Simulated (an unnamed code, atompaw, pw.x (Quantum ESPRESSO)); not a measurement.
**Equation-of-state test of one PAW (atompaw) potential (zirconium (Zr))**

- Element: zirconium (Zr)
- Generator: atompaw 4.2.0.5
- Type: PAW
- Functional: LDA (PW92)
- Relativity: scalar-relativistic
- Frozen core: [Ar] 3d10
- Valence charge: 12
- Reference configuration: 4s2 4p6 4d2 5s2 5p0
- Partial waves: 4s (bound): rc 1.95 bohr; 5s (bound): rc 2.35 bohr; 4p (bound): rc 1.90 bohr; 5p (bound, empty): rc 2.05 bohr; 4d (bound): rc 2.35 bohr; 4d channel at 4.1 Ry: rc 2.35 bohr
- Local potential: bessel scheme, radius 2.10 bohr
- Core correction: smooth core density matched at 2.15 bohr
- Augmentation charge: sinc compensation charge, radius 2.05 bohr; PAW radius 2.35 bohr; waves and projectors: custom polynom vanderbiltortho

Atomic tests: cutoffs needed: 21 Ry and 35 Ry (the cutoffs (Ry, on a coarse ladder) from which the occupation-weighted sum of valence levels, in a spherical-Bessel basis at the reference potential, stays within 10 and 1 mRy of its value at 400 Ry); ghost test: no extra level below or beside the all-electron valence levels (s, p, d, f tested) (spherical-Bessel basis up to 400 Ry, 20 bohr box); lowest eigenvalue of the overlap operator: 0.68 (s channel).

Crystal test: bcc Zr in pw.x 7.5, no spin, 13³ k-points, Fermi–Dirac smearing 0.01 Ry, cutoffs 45/450 Ry. The reference is all-electron LAPW (unnamed code) with the same functional, mesh and smearing; V0 and B0 come from Birch–Murnaghan fits to the pressures at five volumes. Errors are pseudo minus all-electron; Δ is the rms difference of the E(V) curves that follow from these fits, minima aligned, over ±6 % about the mean V0. Mesh and smearing are coarse, so the numbers serve the comparison and aren't converged zero-temperature values; the lattice is a test structure that the element need not adopt.

All-electron: a0 = 3.490 Å (V0 = 21.25 Å³/atom), B0 = 97.9 GPa.

Q: How far does the potential miss the all-electron equation of state?

A: mean pressure error (GPa): +0.96; a0 (Å): 3.501; a0 error (%): +0.32; B0 error (%): +1.1; Δ (meV/atom): 4.5.

```csv
V (Å³/atom),P all-electron (GPa),P pseudo (GPa)
20.279,4.95,6.13
20.812,2.12,3.17
21.346,-0.43,0.52
21.880,-2.72,-1.86
22.413,-4.78,-4.02
```

Q: At the middle volume, how do free energy and pressure move when the wave cutoff is lowered (ecutrho held at 450 Ry)?

A:

| cutoff (Ry) | shift of F (meV/atom) | shift of P (GPa) |
| --- | --- | --- |
| 20 | +113.4 | -1.90 |
| 27 | +64.5 | -1.26 |
| 36 | +5.9 | -0.39 |

Input at the middle volume:

```
&control
  calculation='scf', prefix='x', pseudo_dir='./', outdir='./tmp', tstress=.true., disk_io='low'
/
&system
  ibrav=0, nat=1, ntyp=1, ecutwfc=45, ecutrho=450, nbnd=14,
  occupations='smearing', smearing='fd', degauss=0.01
/
&electrons
  conv_thr=1e-09, mixing_beta=0.4, electron_maxstep=70
/
ATOMIC_SPECIES
Zr 1.0 Zr.UPF
CELL_PARAMETERS angstrom
  -1.74750665 1.74750665 1.74750665
  1.74750665 -1.74750665 1.74750665
  1.74750665 1.74750665 -1.74750665
ATOMIC_POSITIONS crystal
Zr 0.0000 0.0000 0.0000
K_POINTS automatic
13 13 13 0 0 0
```

```bash
pw.x < Zr.scf.in > Zr.scf.out
```

Lines of the output:

```
Message from routine setup:
     using ibrav=0 with symmetry is DISCOURAGED, use correct ibrav instead
     lattice parameter (alat)  =       5.7198  a.u.
     unit-cell volume          =     144.0499 (a.u.)^3
     number of electrons       =        12.00
     number of Kohn-Sham states=           14
     kinetic-energy cutoff     =      45.0000  Ry
     charge density cutoff     =     450.0000  Ry
     scf convergence threshold =      1.0E-09
     Exchange-correlation= SLA PW NOGX NOGC
     number of k points=    84  Fermi-Dirac smearing, width (Ry)=  0.0100
     iteration #  1     ecut=    45.00 Ry     beta= 0.40
     total energy              =    -299.27711091 Ry
     estimated scf accuracy    <       0.01022678 Ry
     iteration #  2     ecut=    45.00 Ry     beta= 0.40
     total energy              =    -299.27750837 Ry
     estimated scf accuracy    <       0.00110248 Ry
     iteration #  3     ecut=    45.00 Ry     beta= 0.40
     total energy              =    -299.27771776 Ry
     estimated scf accuracy    <       0.00003733 Ry
     iteration #  4     ecut=    45.00 Ry     beta= 0.40
     total energy              =    -299.27772119 Ry
     estimated scf accuracy    <       0.00000167 Ry
     iteration #  5     ecut=    45.00 Ry     beta= 0.40
     total energy              =    -299.27772139 Ry
     estimated scf accuracy    <       0.00000020 Ry
     iteration #  6     ecut=    45.00 Ry     beta= 0.40
     total energy              =    -299.27772141 Ry
     estimated scf accuracy    <          1.9E-09 Ry
     iteration #  7     ecut=    45.00 Ry     beta= 0.40
     the Fermi energy is    14.7289 ev
!    total energy              =    -299.27772141 Ry
     estimated scf accuracy    <          8.9E-10 Ry
     smearing contrib. (-TS)   =      -0.00733672 Ry
     The total energy is F=E-TS. E is the sum of the following terms:
     one-electron contribution =     -12.38904153 Ry
     hartree contribution      =      14.17503708 Ry
     xc contribution           =     -11.85639160 Ry
     ewald contribution        =     -79.34593970 Ry
     one-center paw contrib.   =    -209.85404893 Ry
     convergence has been achieved in   7 iterations
          total   stress  (Ry/bohr**3)                   (kbar)     P=        5.24
```

The run at the middle volume (84 k-points, 7 iterations) took about 5.6 s on one core of a shared host (AMD EPYC 9R45 96-Core Processor, 96 threads, 376 GiB, load 28).
